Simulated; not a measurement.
Level of theory: DFT PBE, scalar-relativistic, plane waves, PAW. Settings: cutoff 420 eV, Γ-centred meshes spaced at most about 0.3 Å⁻¹, and about 0.25 Å⁻¹ or finer for metals (2π included), Gaussian smearing. No spin polarisation.

All energies are static (0 K, no zero-point motion).

Two forms of Li2Bi were relaxed alike.

A.

```yaml
crystal:
  lattice:
    - [-1.70510, 2.15807, 4.31612]
    - [1.70510, -2.15807, 4.31612]
    - [1.70510, 2.15807, -4.31612]
  atoms:
    - { symbol: Li, position: [0.33725, 0.33725, 0.00000] }
    - { symbol: Li, position: [0.66275, 0.66275, 0.00000] }
    - { symbol: Bi, position: [0.00000, 0.00000, 0.00000] }
```

B.

```yaml
crystal:
  lattice:
    - [8.12166, 0.00000, 0.00000]
    - [-4.06083, 7.03357, 0.00000]
    - [0.00000, 0.00000, 3.39536]
  atoms:
    - { symbol: Li, position: [0.29033, 0.00000, 0.00000] }
    - { symbol: Li, position: [0.70967, 0.70967, 0.00000] }
    - { symbol: Li, position: [0.00000, 0.29033, 0.00000] }
    - { symbol: Li, position: [0.63026, 0.00000, 0.50000] }
    - { symbol: Li, position: [0.36974, 0.36974, 0.50000] }
    - { symbol: Li, position: [0.00000, 0.63026, 0.50000] }
    - { symbol: Bi, position: [0.33333, 0.66667, 0.00000] }
    - { symbol: Bi, position: [0.66667, 0.33333, 0.00000] }
    - { symbol: Bi, position: [0.00000, 0.00000, 0.50000] }
```

Problem. Which would you expect to be lower, and how large is the difference?

Solution. B is lower, by 9 meV/atom. A has space group Immm (No. 71), 21.2 Å³/atom and no gap on its mesh; B has space group P-62m (No. 189), 21.6 Å³/atom and no gap. Counting all near atoms (those within 1.25 times the shortest distance at each site; a plus sign parts nearer from farther groups; a slash parts the counts of unlike sites), A has Li 12, Bi 10+2 and B has Li 4+8/13, Bi 9+2. Both come from invented guesses.

For metals, differences of a few meV/atom aren't resolved. These runs have no spin–orbit coupling, which can matter for Bi. Cells relaxed within their symmetry can be saddle points.
